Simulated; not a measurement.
GeSe:

```
CELL_PARAMETERS angstrom
0.00000 3.17383 3.17383
3.17383 0.00000 3.17383
3.17383 3.17383 0.00000
ATOMIC_POSITIONS crystal
Ge 0.00000 0.00000 0.00000
Se 0.75000 0.75000 0.75000
```

The cell was built by a generator and needn't be a form met in nature.

```yaml
Program: an electronic-structure code
Task: relaxation of cell and atoms
Functional: HSEsol
Potentials_or_basis: built-in PAW
Cutoff: "420 eV (not typed: the program's choice for these potentials)"
k_mesh: 4 × 4 × 4
Occupations: fermi-dirac, width 0.05 eV
Spin: no spin polarisation
```

At the start: volume 31.97 Å³/atom.

Q: How do energy, volume and symmetry change on relaxing?

A: It ends after 5 steps and the volume is 29.39 Å³/atom (-8.1 %); space group F-43m (No. 216, to 0.05 Å).

Step by step:
```
step  energy change (eV)  largest force (eV/Å)  volume (Å³)
   1              0.0000                0.0000        63.94
   2             -0.0426                0.0000        59.05
   3             -0.0427                0.0000        58.65
   4             -0.0428                0.0000        58.78
   5             -0.0419                0.0000        58.78
```

Final structure:
```
Ge Se
1.0
     0.00000    3.08596    3.08596
     3.08596    0.00000    3.08596
     3.08596    3.08596    0.00000
Ge Se
1 1
Direct
  0.00000 0.00000 0.00000
  0.75000 0.75000 0.75000
```

Caveat: the k mesh is coarse (spacing up to 0.43 Å⁻¹), so the values aren't converged, least of all with exact exchange; the plane-wave basis is chosen anew once the cell has moved, so the energies of steps on either side of that aren't comparable; the PAW data sets come from PBE, with cores solved anew for the run's functional, which leaves a small shift of forces and pressure.

The HSEsol cell relaxation behind this (2 atoms in its input) took 30 s of wall time on one NVIDIA H100 GPU, with 2 threads of AMD EPYC 7R13 (Zen 3). The host was shared, and the program was a development build.
